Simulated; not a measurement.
KH built on the wurtzite prototype (no longer in that coordination), relaxed with r2SCAN: 5 runs in a PAW code, each a construction of maximally localised Wannier functions. Space group P6_3/mmc (No. 194), hexagonal; a = 4.737 Å, c = 5.624 Å in the conventional setting, 27.32 Å³ an atom. K is surrounded by 5 H at 2.74–2.81 Å; H is surrounded by 5 K at 2.74–2.81 Å. These are computed values for a spin-unpolarised cell that may be hypothetical; none is a measurement.

```
CELL_PARAMETERS angstrom
4.73721 0.00000 0.00000
-2.36860 4.10254 0.00000
0.00000 0.00000 5.62355
ATOMIC_POSITIONS crystal
K 0.33333 0.66667 0.93750
K 0.66667 0.33333 0.43750
H 0.33333 0.66667 0.43750
H 0.66667 0.33333 0.93750
```

Windows count from the top of the filled bands; a dash means that no such window was set (without an outer window there is no disentanglement). Rows marked drawn have settings drawn at random (some not listed).

```tsv
functional	SCF mesh	trial orbitals	functions	mesh	window (eV)	frozen (eV)	settings	Ω total (Å²)	Ω invariant (Å²)	largest spread (Å²)	least projectability	interpolation miss of the model's filled bands (eV, to the nearest computed level)
PBE	6×6×4	H s	2	6×6×4	–	–	chosen	3.47	3.47	1.74	0.94	0.001
PBE	6×6×4	H s	2	6×6×2	–	–	chosen	3.33	3.33	1.67	0.94	0.030
r2SCAN	6×6×4	H s	2	6×6×4	–	–	chosen	3.35	3.35	1.68	0.95	0.001
HSE06	6×6×4	H s	2	6×6×4	–	–	chosen	3.32	3.32	1.66	0.95	–
PBE	6×6×4	H s	2	6×6×4	-10.5 to +9.9	–	drawn	2.67	2.67	1.34	0.95	0.736
```

For H s with PBE the spread goes 3.33 Å² (6×6×2), 3.47 Å² (6×6×4): finite differences on a coarse mesh understate it.

Timing: 5 timed runs behind this (inputs of 4 atoms) took 4 s to 3.7 min of wall time each (median 8.6 s), on 4 threads of Arm Neoverse N1. Launch command: `dft run input.yaml --threads 4 --pin off --max-ram 3686MiB --backend cpu --events-out ev --progress --plain --runs-dir out`. The hosts were shared, and the program was a development build.
